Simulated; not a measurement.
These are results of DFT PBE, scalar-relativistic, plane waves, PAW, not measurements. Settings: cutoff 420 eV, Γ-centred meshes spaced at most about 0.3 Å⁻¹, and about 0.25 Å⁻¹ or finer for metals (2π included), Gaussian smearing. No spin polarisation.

These are static total energies at zero pressure.

Question: Which of these relaxed structures of Ti2TeP2 is the lowest in energy?
A.

```xyz
5
Lattice="2.9667 -4.6174 0.0000 2.9667 4.6174 0.0000 0.0000 0.0000 3.4189" Properties=species:S:1:pos:R:3 pbc="T T T"
Ti    1.4834    2.3087    0.0000
Ti    1.4834   -2.3087    0.0000
Te    0.0000    0.0000    0.0000
P     2.9667   -1.1734    1.7095
P     2.9667    1.1734    1.7095
```

B.

```xyz
5
Lattice="-1.7927 1.7927 6.6691 1.7927 -1.7927 6.6691 1.7927 1.7927 -6.6691" Properties=species:S:1:pos:R:3 pbc="T T T"
Ti    0.0000    0.0000    8.2366
Ti    0.0000    0.0000    5.1016
Te    0.0000    0.0000    0.0000
P     0.0000    1.7927    3.3346
P     1.7927    0.0000    3.3346
```

C.

```xyz
5
Lattice="-2.3233 2.3233 4.1262 2.3233 -2.3233 4.1262 2.3233 2.3233 -4.1262" Properties=species:S:1:pos:R:3 pbc="T T T"
Ti    2.3233    0.0000    2.0631
Ti    0.0000    2.3233    2.0631
Te    0.0000    0.0000    0.0000
P     0.0000    0.0000    5.2315
P     0.0000    0.0000    3.0209
```

Answer: A. The next of these, C, lies 28 meV/atom higher. Forms: A Cmmm; C I4/mmm; B I4/mmm. Counting P or Te atoms around Ti (for each partner element, those within 1.25 times its shortest distance or 1.15 times the sum of covalent radii, where it is the nearest in units of that sum or under 1.3): A has Ti 6; C has Ti 8; B has Ti 8. A holds P–P pairs (shortest 2.35 Å); C holds P–P pairs (shortest 2.21 Å) (bonds between like non-metal atoms; other contacts aren't counted). All come from invented guesses.

The k mesh leaves some 4 meV/atom of noise in the energy of each metallic cell. Spin–orbit coupling, which can matter for Te, is left out. Cells relaxed within their symmetry can be saddle points. Some types were kept out of the candidates beforehand, so the set may lack a known form.
